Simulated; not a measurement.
# PbBrF: reading a single point

```
Pb F Br
1.0
     4.16981   -0.04756    0.02157
    -0.04756    4.16354    0.02871
     0.03916    0.05213    7.84302
Pb F Br
2 2 2
Direct
  0.02084 0.51836 0.18981
  0.52251 0.98789 0.79548
  0.02820 0.99338 0.98556
  0.49156 0.49018 0.99190
  0.00268 0.50419 0.66066
  0.49941 0.00006 0.34639
```

The numbers come from plane-wave PAW DFT: r2SCAN, no spin polarisation, 500 eV, 4×4×3 (shifted by 0, 0, 0.5 steps) k points, fermi-dirac occupations (width 0.1 eV). Nothing was relaxed.

Band edges: Within 0.7 eV of the edges, the states project mainly on Br p (77 %) and Pb s (13 %) below the gap and on Pb p (83 %) above it.
Electronic structure: The gap on the k mesh is 3.14 eV; the mesh may miss the band edges, so the true gap of this level can be smaller.
Forces: The largest is on Pb1: 0.69 eV/Å, components (0.06, -0.06, -0.69). It makes 47° with the line to a nearest neighbour, F4 at 2.50 Å.
Formation energy: -1.84 eV an atom against the elements' usual phases (free molecules for gases, crystals otherwise, with no correction for O₂ or N₂), so it is bound against them; other compounds may still compete. Relaxing would lower it.
Stress: The pressure is -0.4 GPa (compression positive), so with the atoms held at these fractions the cell is close to zero pressure. The principal stresses -1.3, -0.7, 0.8 GPa differ, so its shape would change too.

Origin: a strained cell with displaced atoms, so it need not be a known compound. Caveats: an odd or shifted mesh can miss the band edges, so this level's true gap may be smaller; no spin-orbit coupling, which can shift this gap by tenths of an eV.

The run behind this (6 atoms in its input) took 36 s of wall time on 2 threads (processor not recorded). The program was a development build.
